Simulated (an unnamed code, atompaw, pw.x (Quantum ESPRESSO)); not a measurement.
From atom to crystal: PAW (atompaw) potential for Sr (Z = 38)

* Element: Sr (Z = 38)
* Generator: atompaw 4.2.0.5
* Type: PAW
* Functional: PBE
* Relativity: scalar-relativistic
* Frozen core: [Ar] 3d10
* Valence charge: 10
* Reference configuration: 4s2 4p6 4d0 5s2 5p0
* Partial waves: 4s (bound): rc 2.35 bohr; 5s (bound): rc 2.25 bohr; 4p (bound): rc 2.70 bohr; 5p (bound, empty): rc 2.70 bohr; 4d (bound, empty): rc 3.00 bohr; 4d channel at 2.15 Ry: rc 3.00 bohr
* Local potential: troulliermartins scheme with l = 3 at -0.5 Ry, radius 1.78 bohr
* Core correction: smooth core density matched at 2.95 bohr
* Augmentation charge: besselshape compensation charge, radius 2.45 bohr; PAW radius 3.00 bohr; waves and projectors: custom polynom vanderbiltortho

Atomic tests: cutoffs needed: 10 Ry and 21 Ry (the cutoffs (Ry, on a coarse ladder) from which the occupation-weighted sum of valence levels, in a spherical-Bessel basis at the reference potential, stays within 10 and 1 mRy of its value at 400 Ry); ghost test: no extra level below or beside the all-electron valence levels (s, p, d, f tested) (spherical-Bessel basis up to 400 Ry, 20 bohr box); lowest eigenvalue of the overlap operator: 0.23 (s channel).

Crystal test: bcc Sr in pw.x 7.5, no spin, 10³ k-points, Fermi–Dirac smearing 0.01 Ry, cutoffs 40/400 Ry. The reference is all-electron LAPW (unnamed code) with the same functional, mesh and smearing; V0 and B0 come from Birch–Murnaghan fits to the pressures at five volumes. Errors are pseudo minus all-electron; Δ is the rms difference of the E(V) curves that follow from these fits, minima aligned, over ±6 % about the mean V0. Mesh and smearing are coarse, so the numbers serve the comparison and aren't converged zero-temperature values; the lattice is a test structure that the element need not adopt.

All-electron: a0 = 4.780 Å (V0 = 54.61 Å³/atom), B0 = 11.4 GPa.

Task: How far does the potential miss the all-electron equation of state?

Result: mean pressure error (GPa): -0.01; a0 (Å): 4.779; a0 error (%): -0.02; B0 error (%): -0.0; Δ (meV/atom): 0.1.

```
V (Å³/atom)  P all-electron (GPa)  P pseudo (GPa)
     51.857                  0.64            0.63
     53.221                  0.31            0.30
     54.586                  0.01           -0.00
     55.951                 -0.27           -0.27
     57.315                 -0.51           -0.52
```

Task: At the middle volume, how do free energy and pressure move when the wave cutoff is lowered (ecutrho held at 400 Ry)?

Result:

```csv
cutoff (Ry),shift of F (meV/atom),shift of P (GPa)
18,+14.4,-0.25
24,+3.4,-0.01
32,+0.4,-0.02
```

The run at the middle volume (47 k-points, 13 iterations) took about 22 s on one core of a shared host (Intel(R) Xeon(R) Platinum 8488C, 192 threads, 744 GiB, load 85).
